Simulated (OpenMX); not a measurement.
# CuO (F-43m) in OpenMX: further runs

Runs on CuO. Level: PBE. Tasks: single point.

Everything below comes from runs of OpenMX 3.8.5. Logs are shortened: lines on timing, memory, paths and dates and some standing lists are left out, and cuts for length are marked.

### 1 Starting point

It takes space group F-43m (No. 216, cubic). The conventional cell has a = 4.460 Å, b = 4.460 Å, c = 4.460 Å, α = 90.00°, β = 90.00°, γ = 90.00°. Around Cu (site symmetry -43m) lie 4 O at 1.93 Å. Around O (site symmetry -43m) lie 4 Cu at 1.93 Å.

Measurements of this composition are mostly on another form, of space group No. 15.

### 2 Single point, PBE

Input file CuO.dat:

```
System.CurrrentDirectory             ./
System.Name                          CuO
DATA.PATH                            ./DFT_DATA13
level.of.stdout                      1
level.of.fileout                     0
Species.Number                       2
<Definition.of.Atomic.Species
  Cu  Cu6.0H-s3p2d2          Cu_PBE13H
  O   O6.0-s2p2d1            O_PBE13
Definition.of.Atomic.Species>

Atoms.Number                         2
Atoms.SpeciesAndCoordinates.Unit     FRAC
<Atoms.SpeciesAndCoordinates
    1  Cu    0.0000000000    0.0000000000    0.0000000000   9.500  9.500
    2  O     0.2500000000    0.2500000000    0.2500000000   3.000  3.000
Atoms.SpeciesAndCoordinates>

Atoms.UnitVectors.Unit               Ang
<Atoms.UnitVectors
     0.0000000000    2.2301689886    2.2301689886
     2.2301689886    0.0000000000    2.2301689886
     2.2301689886    2.2301689886    0.0000000000
Atoms.UnitVectors>

scf.XcType                           GGA-PBE
scf.SpinPolarization                 off
scf.ElectronicTemperature            580.226
scf.energycutoff                     500.0
scf.maxIter                          100
scf.EigenvalueSolver                 band
scf.Kgrid                            7 7 7
scf.Mixing.Type                      rmm-diisk
scf.Init.Mixing.Weight               0.05
scf.Min.Mixing.Weight                0.001
scf.Max.Mixing.Weight                0.3
scf.Mixing.History                   25
scf.Mixing.StartPulay                8
scf.criterion                        1.0e-8
scf.stress.tensor                    on
MD.Type                              nomd
```

Potentials or basis: OpenMX 2013 PBE set, Cu6.0H-s3p2d2, O6.0-s2p2d1, grid cutoff 500 Ry.

Started as:

```bash
openmx CuO.dat -nt 1 > CuO.std
```

CuO.out:

```text
Required cutoff energy (Ryd) for 3D-grids = 500.0000
      Used cutoff energy (Ryd) for 3D-grids = 510.5331, 510.5331, 510.5331
  Num. of grids of a-, b-, and c-axes = 35, 35, 35

  Num.Grid1.    35
  Num.Grid2.    35
  Num.Grid3.    35

  Cell_Volume =    149.706211598061 (Bohr^3)
  GridVol     =      0.003491690066 (Bohr^3)
  Cell vectors (bohr) of the grid cell (gtv)
    gtv_a =  0.000000000000,  0.120411665619,  0.120411665619
    gtv_b =  0.120411665619,  0.000000000000,  0.120411665619
    gtv_c =  0.120411665619,  0.120411665619,  0.000000000000
    |gtv_a| =  0.170287810587
    |gtv_b| =  0.170287810587
    |gtv_c| =  0.170287810587

***********************************************************

***********************************************************
                  SCF history at MD= 1
***********************************************************

   SCF=   1  NormRD=  1.000000000000  Uele= -33.124205064058
   SCF=   2  NormRD=  1.673266263315  Uele= -33.084756731519
   SCF=   3  NormRD=  1.610784238741  Uele= -33.073058349947
   SCF=   4  NormRD=  0.905295387576  Uele= -32.913174944809
   SCF=   5  NormRD=  0.577357832331  Uele= -32.604818931374
   SCF=   6  NormRD=  0.399439941857  Uele= -32.386014779326
   SCF=   7  NormRD=  0.285433973574  Uele= -32.313291907246
   SCF=   8  NormRD=  0.202737693934  Uele= -32.274372502425
   SCF=   9  NormRD=  0.028751452511  Uele= -32.232482540445
   SCF=  10  NormRD=  0.017828374447  Uele= -32.214662998350
   SCF=  11  NormRD=  0.001078584426  Uele= -32.216756891689
   SCF=  12  NormRD=  0.000187062897  Uele= -32.216322952908
   SCF=  13  NormRD=  0.000018799314  Uele= -32.216400588158
   SCF=  14  NormRD=  0.000003016468  Uele= -32.216392271506
   SCF=  15  NormRD=  0.000000490004  Uele= -32.216389965790
   SCF=  16  NormRD=  0.000000123613  Uele= -32.216389708132
   SCF=  17  NormRD=  0.000000029972  Uele= -32.216389629619
   SCF=  18  NormRD=  0.000000002833  Uele= -32.216389602121
   SCF=  19  NormRD=  0.000000000312  Uele= -32.216389599519

***********************************************************
        Total energy (Hartree) at MD = 1
***********************************************************

  Uele.        -32.216389599519

  Ukin.        125.969289902560
  UH0.       -2023.635727472443
  UH1.           0.018165041238
  Una.        -130.356509509444
  Unl.           1.058706627889
  Uxc0.        -12.744839778341
[... 100 lines left out ...]
    5   -0.92362889842834  -0.92362889842834
    6   -0.41238957213640  -0.41238957213640
[... 11 lines left out ...]
   18    0.66929312346647   0.66929312346647
   19    0.66983134936720   0.66983134936720
   [... 13 higher levels ...]

***********************************************************
                   Mulliken populations
***********************************************************

  Total spin moment (muB)   0.000000000

                    Up spin      Down spin     Sum           Diff
      1   Cu      9.302251526  9.302251526  18.604503052   0.000000000
      2    O      3.197748474  3.197748474   6.395496948   0.000000000

 Sum of MulP: up   =    12.50000 down          =    12.50000
              total=    25.00000 ideal(neutral)=    25.00000

  Decomposed Mulliken populations

    1   Cu          Up spin      Down spin     Sum           Diff
            multiple
  s           0    1.000702861  1.000702861   2.001405721   0.000000000
   sum over m      1.000702861  1.000702861   2.001405721   0.000000000
  s           1    0.196305198  0.196305198   0.392610395   0.000000000
   sum over m      0.196305198  0.196305198   0.392610395   0.000000000
  s           2    0.003026842  0.003026842   0.006053684   0.000000000
   sum over m      0.003026842  0.003026842   0.006053684   0.000000000
   sum over m+mul  1.200034900  1.200034900   2.400069801   0.000000000
  px          0    0.998598352  0.998598352   1.997196705   0.000000000
  py          0    0.998598351  0.998598351   1.997196701   0.000000000
  pz          0    0.998598351  0.998598351   1.997196703   0.000000000
   sum over m      2.995795054  2.995795054   5.991590109   0.000000000
  px          1    0.129113433  0.129113433   0.258226865   0.000000000
  py          1    0.129113438  0.129113438   0.258226875   0.000000000
  pz          1    0.129113415  0.129113415   0.258226829   0.000000000
   sum over m      0.387340285  0.387340285   0.774680570   0.000000000
   sum over m+mul  3.383135339  3.383135339   6.766270679   0.000000000
  d3z^2-r^2   0    0.973783924  0.973783924   1.947567848   0.000000000
  dx^2-y^2    0    0.973783930  0.973783930   1.947567861   0.000000000
  dxy         0    0.893629254  0.893629254   1.787258508   0.000000000
  dxz         0    0.893629463  0.893629463   1.787258926   0.000000000
  dyz         0    0.893629489  0.893629489   1.787258977   0.000000000
   sum over m      4.628456060  4.628456060   9.256912120   0.000000000
  d3z^2-r^2   1    0.012215317  0.012215317   0.024430633   0.000000000
  dx^2-y^2    1    0.012215257  0.012215257   0.024430514   0.000000000
  dxy         1    0.022064868  0.022064868   0.044129736   0.000000000
  dxz         1    0.022064899  0.022064899   0.044129798   0.000000000
  dyz         1    0.022064886  0.022064886   0.044129772   0.000000000
   sum over m      0.090625226  0.090625226   0.181250453   0.000000000
   sum over m+mul  4.719081286  4.719081286   9.438162573   0.000000000

    2    O          Up spin      Down spin     Sum           Diff
            multiple
  s           0    0.887718839  0.887718839   1.775437677   0.000000000
   sum over m      0.887718839  0.887718839   1.775437677   0.000000000
  s           1   -0.003233346 -0.003233346  -0.006466691   0.000000000
   sum over m     -0.003233346 -0.003233346  -0.006466691   0.000000000
   sum over m+mul  0.884485493  0.884485493   1.768970986   0.000000000
  px          0    0.772362467  0.772362467   1.544724933   0.000000000
  py          0    0.772362550  0.772362550   1.544725100   0.000000000
  pz          0    0.772362400  0.772362400   1.544724801   0.000000000
   sum over m      2.317087417  2.317087417   4.634174834   0.000000000
  px          1   -0.004413230 -0.004413230  -0.008826460   0.000000000
  py          1   -0.004413201 -0.004413201  -0.008826401   0.000000000
  pz          1   -0.004413202 -0.004413202  -0.008826405   0.000000000
   sum over m     -0.013239633 -0.013239633  -0.026479266   0.000000000
   sum over m+mul  2.303847784  2.303847784   4.607695568   0.000000000
  d3z^2-r^2   0    0.001693630  0.001693630   0.003387260   0.000000000
  dx^2-y^2    0    0.001693629  0.001693629   0.003387259   0.000000000
  dxy         0    0.002009313  0.002009313   0.004018627   0.000000000
  dxz         0    0.002009313  0.002009313   0.004018625   0.000000000
  dyz         0    0.002009312  0.002009312   0.004018623   0.000000000
   sum over m      0.009415197  0.009415197   0.018830394   0.000000000
   sum over m+mul  0.009415197  0.009415197   0.018830394   0.000000000

***********************************************************
       xyz-coordinates (Ang) and forces (Hartree/Bohr)
***********************************************************

<coordinates.forces
  2
    1    Cu     0.00000   0.00000   0.00000  -0.000290710560 -0.000290572128 -0.000290613300
    2     O     1.11508   1.11508   1.11508   0.000248303839  0.000248165695  0.000248206778
coordinates.forces>

***********************************************************
       Fractional coordinates of the final structure
***********************************************************

     1     Cu     0.00000000000000   0.00000000000000   0.00000000000000
     2      O     0.25000000000000   0.25000000000000   0.25000000000000
```

It took 59 s on 1 thread of Arm Neoverse V2, shared host; peak memory 0.56 GiB.

What came out:

- Free energy: -5822.0516 eV
- Pressure: 10.2 GPa
- Band gap on the k mesh: none (metal or under the smearing width)
- Mulliken charges: Cu +0.40; O -0.40 e

Caveat: Mulliken charges move with the basis; the basis of atomic orbitals isn't converged, which shifts pressures, moduli and gaps; an odd number of electrons without spin polarisation forces a metal; a magnetic or distorted state may lie lower; the run has no spin polarisation; semilocal functionals often make such compounds metallic where correlation or magnetic order opens a gap, which also shifts bond lengths. With open d or f shells a metallic result of PBE can be an artefact of self-interaction; +U or a hybrid may open a gap.

### 3 Single point, PBE

This run uses another cell than the first one, of 11.60 Å³/atom, 1.045 times its volume.

CuO.dat: that of step 2 with these lines changed.

```diff
@@ -20,5 +20,5 @@
 <Atoms.UnitVectors
-     0.0000000000    2.2301689886    2.2301689886
-     2.2301689886    0.0000000000    2.2301689886
-     2.2301689886    2.2301689886    0.0000000000
+     0.0000000000    2.2634600010    2.2634600010
+     2.2634600010    0.0000000000    2.2634600010
+     2.2634600010    2.2634600010    0.0000000000
 Atoms.UnitVectors>
```

Potentials or basis: OpenMX 2013 PBE set, Cu6.0H-s3p2d2, O6.0-s2p2d1, grid cutoff 500 Ry.

Started as:

```bash
openmx CuO.dat -nt 1 > CuO.std
```

CuO.out:

```text
Required cutoff energy (Ryd) for 3D-grids = 500.0000
      Used cutoff energy (Ryd) for 3D-grids = 495.6257, 495.6257, 495.6257
  Num. of grids of a-, b-, and c-axes = 35, 35, 35

  Num.Grid1.    35
  Num.Grid2.    35
  Num.Grid3.    35

  Cell_Volume =    156.511039397883 (Bohr^3)
  GridVol     =      0.003650403251 (Bohr^3)
  Cell vectors (bohr) of the grid cell (gtv)
    gtv_a =  0.000000000000,  0.122209119657,  0.122209119657
    gtv_b =  0.122209119657,  0.000000000000,  0.122209119657
    gtv_c =  0.122209119657,  0.122209119657,  0.000000000000
    |gtv_a| =  0.172829794465
    |gtv_b| =  0.172829794465
    |gtv_c| =  0.172829794465

***********************************************************

***********************************************************
                  SCF history at MD= 1
***********************************************************

   SCF=   1  NormRD=  1.000000000000  Uele= -33.045912185148
   SCF=   2  NormRD=  1.622295216307  Uele= -33.007622197324
   SCF=   3  NormRD=  1.557271539646  Uele= -32.995439822922
   SCF=   4  NormRD=  0.880617968042  Uele= -32.839478498333
   SCF=   5  NormRD=  0.568078202478  Uele= -32.529920275036
   SCF=   6  NormRD=  0.392916224749  Uele= -32.305527588070
   SCF=   7  NormRD=  0.280807745160  Uele= -32.233351949951
   SCF=   8  NormRD=  0.199388226570  Uele= -32.193479440599
   SCF=   9  NormRD=  0.040328802738  Uele= -32.155542077871
   SCF=  10  NormRD=  0.018336364800  Uele= -32.134772777546
   SCF=  11  NormRD=  0.001106680356  Uele= -32.135517549363
   SCF=  12  NormRD=  0.000220512489  Uele= -32.135072915217
   SCF=  13  NormRD=  0.000022115094  Uele= -32.135156319411
   SCF=  14  NormRD=  0.000003590957  Uele= -32.135147795069
   SCF=  15  NormRD=  0.000000586088  Uele= -32.135145026112
   SCF=  16  NormRD=  0.000000155931  Uele= -32.135144715123
   SCF=  17  NormRD=  0.000000034600  Uele= -32.135144612502
   SCF=  18  NormRD=  0.000000003404  Uele= -32.135144580316
   SCF=  19  NormRD=  0.000000000431  Uele= -32.135144577177

***********************************************************
        Total energy (Hartree) at MD = 1
***********************************************************

  Uele.        -32.135144577177

  Ukin.        125.904220170967
  UH0.       -1799.775200568672
  UH1.           0.017933937327
  Una.        -130.232940925460
  Unl.           1.047277394824
  Uxc0.        -12.733690784026
  Uxc1.        -12.733690784026
  Ucore.      1614.548918257781
  Uhub.          0.000000000000
  Ucs.           0.000000000000
  Uzs.           0.000000000000
  Uzo.           0.000000000000
  Uef.           0.000000000000
  UvdW           0.000000000000
  Utot.       -213.957173301286

  Note:
[... 19 lines left out ...]
  (see also PRB 72, 045121(2005) for the energy contributions)

  Chemical potential (Hartree)      -0.224973454127

***********************************************************
           Eigenvalues (Hartree) of SCF KS-eq.
***********************************************************

   Chemical Potential (Hatree) =  -0.22497345412728
   Number of States            =  24.99999999999995
   Eigenvalues
              Up-spin           Down-spin

   kloop=0
   k1=  -0.42857 k2=  -0.42857 k3=  -0.42857

    1   -4.34979783860429  -4.34979783860429
    2   -2.78589567484308  -2.78589567484308
    3   -2.78583887459143  -2.78583887459143
    4   -2.78583884743037  -2.78583884743037
    5   -0.89039263909757  -0.89039263909757
    6   -0.43711378238471  -0.43711378238471
[... 11 lines left out ...]
   18    0.61317506034788   0.61317506034788
   19    0.61317648429095   0.61317648429095
   [... 13 higher levels ...]

   kloop=1
   k1=  -0.42857 k2=  -0.42857 k3=  -0.28571

    1   -4.34979881029570  -4.34979881029570
    2   -2.78591334621516  -2.78591334621516
    3   -2.78585778314256  -2.78585778314256
    4   -2.78581465362871  -2.78581465362871
    5   -0.89067998450009  -0.89067998450009
    6   -0.43280986370783  -0.43280986370783
[... 11 lines left out ...]
   18    0.48602057320864   0.48602057320864
   19    0.68740935045069   0.68740935045069
   [... 13 higher levels ...]

   [... 169 further k-points ...]

   kloop=171
   k1=   0.00000 k2=  -0.00000 k3=   0.00000

    1   -4.34973549877154  -4.34973549877154
    2   -2.78579736882654  -2.78579736882654
    3   -2.78579734234768  -2.78579734234768
    4   -2.78559320361372  -2.78559320361372
    5   -0.91344521934818  -0.91344521934818
    6   -0.40399624958286  -0.40399624958286
[... 11 lines left out ...]
   18    0.64790585703649   0.64790585703649
   19    0.65398315876953   0.65398315876953
   [... 13 higher levels ...]

***********************************************************
                   Mulliken populations
***********************************************************

  Total spin moment (muB)   0.000000000

                    Up spin      Down spin     Sum           Diff
      1   Cu      9.299683614  9.299683614  18.599367228   0.000000000
      2    O      3.200316386  3.200316386   6.400632772   0.000000000

 Sum of MulP: up   =    12.50000 down          =    12.50000
              total=    25.00000 ideal(neutral)=    25.00000

  Decomposed Mulliken populations

    1   Cu          Up spin      Down spin     Sum           Diff
            multiple
  s           0    1.000711312  1.000711312   2.001422624   0.000000000
   sum over m      1.000711312  1.000711312   2.001422624   0.000000000
  s           1    0.200607717  0.200607717   0.401215433   0.000000000
   sum over m      0.200607717  0.200607717   0.401215433   0.000000000
  s           2    0.001854404  0.001854404   0.003708807   0.000000000
   sum over m      0.001854404  0.001854404   0.003708807   0.000000000
   sum over m+mul  1.203173432  1.203173432   2.406346865   0.000000000
  px          0    0.998845747  0.998845747   1.997691495   0.000000000
  py          0    0.998845746  0.998845746   1.997691492   0.000000000
  pz          0    0.998845747  0.998845747   1.997691494   0.000000000
   sum over m      2.996537241  2.996537241   5.993074481   0.000000000
  px          1    0.123774497  0.123774497   0.247548994   0.000000000
  py          1    0.123774512  0.123774512   0.247549024   0.000000000
  pz          1    0.123774477  0.123774477   0.247548953   0.000000000
   sum over m      0.371323485  0.371323485   0.742646971   0.000000000
   sum over m+mul  3.367860726  3.367860726   6.735721452   0.000000000
  d3z^2-r^2   0    0.974744370  0.974744370   1.949488741   0.000000000
  dx^2-y^2    0    0.974744379  0.974744379   1.949488757   0.000000000
  dxy         0    0.895634642  0.895634642   1.791269284   0.000000000
  dxz         0    0.895634787  0.895634787   1.791269574   0.000000000
  dyz         0    0.895634836  0.895634836   1.791269672   0.000000000
   sum over m      4.636393014  4.636393014   9.272786029   0.000000000
  d3z^2-r^2   1    0.012429137  0.012429137   0.024858275   0.000000000
  dx^2-y^2    1    0.012429181  0.012429181   0.024858362   0.000000000
  dxy         1    0.022466037  0.022466037   0.044932073   0.000000000
  dxz         1    0.022466054  0.022466054   0.044932108   0.000000000
  dyz         1    0.022466033  0.022466033   0.044932065   0.000000000
   sum over m      0.092256441  0.092256441   0.184512882   0.000000000
   sum over m+mul  4.728649456  4.728649456   9.457298911   0.000000000

    2    O          Up spin      Down spin     Sum           Diff
            multiple
  s           0    0.896392582  0.896392582   1.792785165   0.000000000
   sum over m      0.896392582  0.896392582   1.792785165   0.000000000
  s           1   -0.003261361 -0.003261361  -0.006522722   0.000000000
   sum over m     -0.003261361 -0.003261361  -0.006522722   0.000000000
   sum over m+mul  0.893131221  0.893131221   1.786262443   0.000000000
  px          0    0.770711594  0.770711594   1.541423188   0.000000000
  py          0    0.770711675  0.770711675   1.541423351   0.000000000
  pz          0    0.770711577  0.770711577   1.541423155   0.000000000
   sum over m      2.312134847  2.312134847   4.624269694   0.000000000
  px          1   -0.004368168 -0.004368168  -0.008736337   0.000000000
  py          1   -0.004368141 -0.004368141  -0.008736283   0.000000000
  pz          1   -0.004368143 -0.004368143  -0.008736285   0.000000000
   sum over m     -0.013104452 -0.013104452  -0.026208905   0.000000000
   sum over m+mul  2.299030395  2.299030395   4.598060790   0.000000000
  d3z^2-r^2   0    0.001404855  0.001404855   0.002809709   0.000000000
  dx^2-y^2    0    0.001404854  0.001404854   0.002809708   0.000000000
  dxy         0    0.001781688  0.001781688   0.003563375   0.000000000
  dxz         0    0.001781687  0.001781687   0.003563375   0.000000000
  dyz         0    0.001781686  0.001781686   0.003563373   0.000000000
   sum over m      0.008154770  0.008154770   0.016309540   0.000000000
   sum over m+mul  0.008154770  0.008154770   0.016309540   0.000000000

***********************************************************
       xyz-coordinates (Ang) and forces (Hartree/Bohr)
***********************************************************

<coordinates.forces
  2
    1    Cu     0.00000   0.00000   0.00000  -0.000274569955 -0.000274449923 -0.000274482270
    2     O     1.13173   1.13173   1.13173   0.000226291835  0.000226171880  0.000226204207
coordinates.forces>

***********************************************************
       Fractional coordinates of the final structure
***********************************************************

     1     Cu     0.00000000000000   0.00000000000000   0.00000000000000
     2      O     0.25000000000000   0.25000000000000   0.25000000000000
```

It took 52 s on 1 thread of Arm Neoverse V2, shared host; peak memory 0.54 GiB.

Results:

```
Free energy            : -5822.0905 eV
Pressure               : 2.9 GPa
Band gap on the k mesh : none (metal or under the smearing width)
Mulliken charges       : Cu +0.40; O -0.40 e
```

Caveat: Mulliken charges move with the basis; the basis of atomic orbitals isn't converged, which shifts pressures, moduli and gaps; an odd number of electrons without spin polarisation forces a metal; a magnetic or distorted state may lie lower; the run has no spin polarisation; semilocal functionals often make such compounds metallic where correlation or magnetic order opens a gap, which also shifts bond lengths. With open d or f shells a metallic result of PBE can be an artefact of self-interaction; +U or a hybrid may open a gap.

(Part 1 of 2 ends here.)
